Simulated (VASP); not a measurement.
# PbTe: NMR shieldings and orbital susceptibility

PbTe, Fm-3m (no. 225), 2 atoms in the cell. LDA, GIPAW shieldings; PAW potentials Pb_d, Te (LDA set).

## Input

INCAR:
```
SYSTEM = TePb
ALGO = Normal ; EDIFF = 1E-7
ENCUT = 500 ; GGA = CA
ICHIBARE = 2 ; ISMEAR = 0
KPAR = 2 ; LASPH = .TRUE.
LCHARG = .FALSE. ; LCHIMAG = .TRUE.
LNMR_SYM_RED = .TRUE. ; LREAL = .FALSE.
LWAVE = .FALSE. ; NELM = 120
NLSPLINE = .TRUE. ; PREC = Accurate
SIGMA = 0.01
```

KPOINTS:
```
Automatic mesh
0
Gamma
  12 12 12
  0 0 0
```

POSCAR:
```
TePb
1.0
    0.0000000000      3.2310000000      3.2310000000
    3.2310000000      0.0000000000      3.2310000000
    3.2310000000      3.2310000000      0.0000000000
Pb Te
1 1
Direct
    0.0000000000      0.0000000000      0.0000000000
    0.5000000000      0.5000000000      0.5000000000
```

Commands:
```
cat potpaw_LDA.64/Pb_d/POTCAR potpaw_LDA.64/Te/POTCAR > POTCAR
mpirun -np 2 vasp_std > vasp.out
```

## Result

- Orbital susceptibility (1e-6 cm³ per mole of cells): -48.0

Absolute shieldings:

| Atoms | Isotropic (ppm) | Span (ppm) |
|---|---|---|
| Pb1 | 5933.4 | 0.0 |
| Te1 | 4229.1 | 0.0 |

Two forms of the response, pGv and vGv, give -48.0 and -55.4 x 10^-6 cm³/mol for the orbital susceptibility of the cell.

The shieldings include the G = 0 term, which follows from the susceptibility (pGv form unless LVGVAPPL = T).

Limits: The pGv and vGv forms of the susceptibility differ by more than 5 %, and the shieldings take over part of that uncertainty through the G = 0 term; the response is non-relativistic, which costs accuracy next to heavy atoms.

VASP 6.6.1 took 834 s on 2 cores (AMD EPYC 9R45 (Zen 5)), a shared host.
